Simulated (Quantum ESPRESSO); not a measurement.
TiS:

```xyz
2
Lattice="0.0000 2.9610 2.9610 2.9610 0.0000 2.9610 2.9610 2.9610 0.0000" Properties=species:S:1:pos:R:3 pbc="T T T"
Ti    0.0000    0.0000    0.0000
S     1.4805    1.4805    1.4805
```

The cell comes from a database or a generator and needn't be the stable form of this composition.

Base run:

| Property | Result |
| --- | --- |
| Program | Quantum ESPRESSO 7.5 |
| Functional | LDA |
| Potentials or basis | PseudoDojo 0.4.1 SR LDA stringent |
| Cutoff | 1143 eV |
| Density cutoff | 4572 eV |
| k mesh | 6 × 6 × 6 |
| Occupations | gaussian, width 0.05 eV |
| Spin | collinear spin, ferromagnetic start |
| Starting moments | [2.0, 0.0] μB |
| Hubbard terms | Ti d U = 8 eV |

Its results: band gap on the k mesh 2.60 eV, indirect (least direct gap 3.02 eV); pressure 0.8 GPa; net moment 2.00 μB per cell; site moments Ti +1.60; S -0.03 μB.

Problem. After a change of settings the same cell gave: band gap on the k mesh 2.20 eV, indirect (least direct gap 2.92 eV); pressure -1.4 GPa; net moment 2.00 μB per cell; site moments Ti +1.60; S -0.03 μB. Which change was it?
A. hubbard terms from Ti d U = 8 eV to Ti d U = 5 eV
B. hubbard terms from Ti d U = 8 eV to none
C. hubbard terms from Ti d U = 8 eV to Ti d U = 6 eV

Solution. C.

Wall-clock times with 2 atoms in the input: LDA single point, 49 s; LDA+U single point (7 runs), 53 s to 1.7 min each. They ran on 2 MPI ranks of Intel Xeon at 2.5 GHz (Skylake/Cascade Lake). Launch command of the longest: `OMP_NUM_THREADS=1 mpirun -n 2 pw.x -nk 2 -in pw.in > pw.out`. The times give a sense of scale, and aren't a controlled comparison. The hosts were shared, so the times are rough.
